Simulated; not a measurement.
Formation energy of LaBr₃ (BiF3-type structure)

Computed with an electronic-structure code (plane waves, PAW, 420 eV cutoff): PBE, scalar-relativistic, no spin polarisation, 8×8×8 k-mesh, Gaussian smearing of 0.05 eV. The datasets are the program's generated set soft_2.

This is a trial structure; measured cells of the compound in the Crystallography Open Database are in space group P63/m.

Symmetry: Fm-3m, No. 225, cubic system. Conventional cell: a = 7.583 Å, b = 7.583 Å, c = 7.583 Å, α = 90.00°, β = 90.00°, γ = 90.00°. Around La (site symmetry m-3m) lie 8 Br at 3.28 Å. Around Br (site symmetry m-3m) lie 8 Br at 3.28 Å. Br (site symmetry -43m) is surrounded by 4 La at 3.28 Å and 4 Br at 3.28 Å. (Neighbours are counted to 15 % beyond the shortest distance.)

The elements were computed in their standard states with the same datasets, cutoff and functional. Total energies depend on the potentials used, so only differences within one code and one set of settings carry meaning.

Energy of the relaxed cell (4 atoms, smearing extrapolated to zero): -14606.067 eV. Elements, in eV/atom: La -6250.096, Br -2783.181.

Q: What is the formation energy?

A: [-14606.067 − (1 × -6250.096 + 3 × -2783.181)] / 4 = -1.61 eV/atom, or -155 kJ per mole of atoms.

The value is for 0 K, without zero-point energy. Uncorrected semilocal values for oxides, chalcogenides and halides often miss by tenths of an eV an atom. A negative value shows stability against the elements alone, not against other compounds or structures.

Bader charges against formal ones: La +1.99 (+3), Br −0.66 (−1). The cations give up 66 % of the formal charge; Bader charges stay under formal ones because the anions' density reaches into the cations' basins.

Formal charges La³⁺, Br⁻ balance and leave closed shells on every ion, so a band insulator is expected, and the gap is 1.79 eV.

Semilocal functionals underestimate band gaps, commonly by a third or more. No spin–orbit coupling, a notable omission for heavy elements. A displaced or strained copy of the relaxed cell lay 0.6 meV/atom lower, so the structure isn't a true minimum at this level.

Of two timed runs behind this (PBE single point; inputs of 4 atoms), the shorter took 6.6 s of wall time and the longer 15 s, on 2 threads of Arm Neoverse V2. Launch command: `dft run input.yaml --threads 2 --pin off --max-ram 2662MiB --backend cpu --events-out ev --progress --plain --runs-dir out`. The hosts were shared with other jobs. The program was a development build.
